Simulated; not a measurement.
All numbers below come from DFT PBE, scalar-relativistic, plane waves, PAW. All cells share a 420 eV cutoff and Γ-centred k meshes spaced at most about 0.3 Å⁻¹ (2π included). No spin polarisation.

Temperature and zero-point effects are left out.

Two relaxed structures of WCl₂F₄:

1. Space group I4/mmm (No. 139), tetragonal, a = 6.100 Å, c = 10.143 Å. W has 4 F at 1.86 Å and 2 Cl at 2.29 Å; around Cl lies 1 W at 2.29 Å; F has 1 W at 1.86 Å.

2. Space group P4_2/mnm (No. 136), tetragonal, a = 7.083 Å, c = 8.259 Å. W has 4 F at 1.86 Å and 2 Cl at 2.29 Å; around Cl lies 1 W at 2.29 Å; F on a site of symmetry 2mm has 1 W at 1.86 Å; F on a site of symmetry m2m is surrounded by 1 W at 1.86 Å.

Question: Which is lower in energy, and by how much?

Answer: They are level within the accuracy (1 meV/atom apart, with cell 1 the lower in these runs). Cell 1 has space group I4/mmm (No. 139), 27.0 Å³/atom and a gap of 2.96 eV on its mesh; cell 2 has space group P4_2/mnm (No. 136), 29.6 Å³/atom and a gap of 3.12 eV. Both come from invented guesses.

Weakly bound directions are ill-defined at this level, which has no dispersion term (I4/mmm, P4_2/mnm), and this can change margins and order among such cells. Spin–orbit coupling, which can matter for W, is left out. Kohn–Sham gaps at this level usually fall short of measured ones. Cells relaxed within their symmetry can be saddle points.
